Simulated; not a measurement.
What DFT gives for TiGa3

```yaml
crystal:
  lattice:
    - [-0.00060, 3.85335, -0.00108]
    - [3.85201, -0.00060, 0.00100]
    - [1.92456, 1.92762, -4.43972]
  atoms:
    - { symbol: Ti, position: [0.99855, 0.98649, 0.00286] }
    - { symbol: Ga, position: [0.51257, 0.50291, 0.99580] }
    - { symbol: Ga, position: [0.74805, 0.26232, 0.49076] }
    - { symbol: Ga, position: [0.24469, 0.74379, 0.50157] }
```

Method: r2SCAN, collinear spin; PAW, plane waves to 500 eV, 5×5×4 Γ-centred mesh, fermi-dirac occupations (width 0.1 eV), atoms fixed.

The state carries no moments; the state need not be the lowest.

Question: What happens at the Fermi level?

Answer: It is a metal, with about 1.6 states/eV a cell as the mean within 0.25 eV of the Fermi level, mostly Ti d (67 %) and Ga p (26 %).

Question: Is it stable against the elements?

Answer: -0.37 eV an atom against the elements' usual phases (free molecules for gases, crystals otherwise, with no correction for O₂ or N₂), so it is bound against them; other compounds may still compete. Relaxing would lower it.

Question: How is the charge shared?

Answer: Bader charges in e: Ti +1.19, Ga -0.48 to -0.36. In the mean Ti gives up most and Ga takes most.

Question: Which atom feels the largest force, and which way?

Answer: The largest is on Ti1: 0.44 eV/Å, components (0.37, 0.20, 0.15). It makes 154° with the line to a nearest neighbour, Ga2 at 2.66 Å, pointing away from it.

Question: Describe some of the short contacts.

Answer: Ti–Ga at 2.66 Å: least valence density 0.26 e/Å³ and ELF 0.28 there. Ga–Ga at 2.68 Å: least valence density 0.27 e/Å³ and ELF 0.48 there. These are pseudo-fields; inside the PAW spheres they differ from the all-electron ones.

Origin: a strained cell with displaced atoms, so it need not be a known compound. Caveats: the input typed no starting moments; the k mesh is coarse if the cell is a metal.

Cost: the run behind this (4 atoms in its input) needed 74 s of wall time on one thread (processor not recorded). The program was a development build.
